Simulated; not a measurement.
Theory: DFT PBE, scalar-relativistic, plane waves, PAW. Settings: cutoff 420 eV, Γ-centred meshes spaced at most about 0.3 Å⁻¹, and about 0.25 Å⁻¹ or finer for metals (2π included), Gaussian smearing. Cells run with spin keep no moment; the others have no spin polarisation.

All energies are static (0 K, no zero-point motion).

Two relaxed structures of Ti4As2Se:

A.

```xyz
7
Lattice="1.7936 1.0356 11.3722 -1.7936 1.0356 11.3722 0.0000 -2.0711 11.3722" Properties=species:S:1:pos:R:3 pbc="T T T"
Ti    0.0000    0.0000   24.4270
Ti    0.0000    0.0000    9.6897
Ti    0.0000    0.0000    4.5730
Ti    0.0000    0.0000   29.5437
As    0.0000    0.0000   14.5341
As    0.0000    0.0000   19.5827
Se    0.0000    0.0000    0.0000
```

B.

```xyz
7
Lattice="3.4046 0.0000 0.0000 -1.7023 2.9485 0.0000 0.0000 0.0000 12.3923" Properties=species:S:1:pos:R:3 pbc="T T T"
Ti    0.0000    1.9657    1.7517
Ti    1.7023    0.9828   10.6405
Ti    1.7023    0.9828    7.2774
Ti    0.0000    1.9657    5.1149
As    0.0000    0.0000    3.4218
As    0.0000    0.0000    8.9704
Se    0.0000    0.0000    0.0000
```

**Question.** Which is lower in energy, and by how much?

**Answer.** B is lower, by 24 meV/atom. A has space group R-3m (No. 166), 18.1 Å³/atom and no gap on its mesh; B has space group P-3m1 (No. 164), 17.8 Å³/atom and no gap. Counting As or Se atoms around Ti (for each partner element, those within 1.25 times its shortest distance or 1.15 times the sum of covalent radii, where it is the nearest in units of that sum or under 1.3; a slash parts the counts of unlike sites), A and B both have Ti 3/6. Both come from invented guesses. The lowest form computed isn't among them: it has space group I-42d (No. 122), 16.3 Å³/atom and lies 184 meV/atom below the best shown.

For metals, differences of a few meV/atom aren't resolved. Cells relaxed within their symmetry can be saddle points. Some types were kept out of the candidates beforehand, so the set may lack a known form.
